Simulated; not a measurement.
Level of theory: DFT PBE, scalar-relativistic, plane waves, PAW. All cells share a 420 eV cutoff and Γ-centred k meshes spaced about 0.3 Å⁻¹ or finer (0.25 for metals, 2π included). No spin polarisation.

All energies are static (0 K, no zero-point motion).

Two relaxed structures of Si2Bi2Se:

A.

```xyz
5
Lattice="3.8127 0.0000 0.0000 -1.9063 3.3019 0.0000 0.0000 0.0000 9.8222" Properties=species:S:1:pos:R:3 pbc="T T T"
Si    0.0000    2.2012    5.4159
Si    1.9063    1.1006    4.4063
Bi    0.0000    2.2012    2.1112
Bi    1.9063    1.1006    7.7110
Se    0.0000    0.0000    0.0000
```

B.

```xyz
5
Lattice="-1.8771 1.8771 8.3948 1.8771 -1.8771 8.3948 1.8771 1.8771 -8.3948" Properties=species:S:1:pos:R:3 pbc="T T T"
Si    0.0000    1.8771    4.1974
Si    1.8771    0.0000    4.1974
Bi    0.0000    0.0000    6.5794
Bi    0.0000    0.0000   10.2103
Se    0.0000    0.0000    0.0000
```

**Question.** Which is lower in energy, and by how much?

**Answer.** A is lower, by 70 meV/atom. A has space group P-3m1 (No. 164), 24.7 Å³/atom and no gap on its mesh; B has space group I4/mmm (No. 139), 23.7 Å³/atom and no gap. Counting Bi or Si atoms around Se (for each partner element, those within 1.25 times its shortest distance or 1.15 times the sum of covalent radii, where it is the nearest in units of that sum or under 1.3; the shortest distance is added where it exceeds 1.18 times the sum of covalent radii), A has Se 6 and B has Se 8 from 3.2 Å. A holds Si–Si nets (shortest 2.42 Å); in B the shortest Si–Si distance is 2.65 Å, near bonding range too. The lower one is the more open, so pressure narrows the difference. Even the lower one lies +0.16 eV/atom against the reference forms of the elements (uncorrected), so neither is stable at this level. Both come from trial cells of a structure search, whose lowest cell (Cmc2_1, 31.2 Å³/atom) lies 61 meV/atom below the lower of the two.

Spin–orbit coupling, which can matter for Bi, is left out. Cells relaxed within their symmetry can be saddle points. Some types were kept out of the candidates beforehand, so the set may lack a known form.

Run times: 3 of the runs behind this (PBE cell relaxation; inputs of 5 to 10 atoms) needed 45 s to 3.5 min of wall time each, on one thread of AMD EPYC 9R45 (Zen 5). Launch command: `dft run input.yaml --threads 1 --pin off --max-ram 2560MiB --backend cpu --events-out ev --progress --plain --runs-dir out`. The hosts were shared with other jobs. The program was a development build.
